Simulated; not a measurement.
## SnGe: modes against the lattice constant

Level of theory: DFT PBE, scalar-relativistic, plane waves, PAW. Cutoff 420 eV, 12×12×12 k-points (Γ-centred), Fermi-Dirac smearing of 0.15 eV. No spin polarisation. Phonons by linear response, acoustic sum rule imposed.

The cell is fixed (symmetry leaves no force on the atoms) and stands under 1.7 GPa:
```
CELL_PARAMETERS angstrom
0.00000 3.07380 3.07380
3.07380 0.00000 3.07380
3.07380 3.07380 0.00000
ATOMIC_POSITIONS crystal
Ge 0.00000 0.00000 0.00000
Sn 0.25000 0.25000 0.25000
```

The cell is the ideal cubic zincblende prototype; whether it is the stable structure of this composition wasn't checked. In a metal, frequencies and elastic constants depend on the k mesh and the smearing, soft modes and shear constants most.

Task: How do the optical zone-centre modes (counted from the lowest optical one, degenerate ones once; i marks imaginary ones) of this metal change over a = 6.148 and 6.244 Å?

Result:
```csv
a (Å),6.148,6.244
pressure (GPa),1.7,-0.5
mode 1 (cm⁻¹),226,213
```

Cost: 2 runs of about 3.7 core-minutes in all, on Arm Neoverse N1 (shared hosts).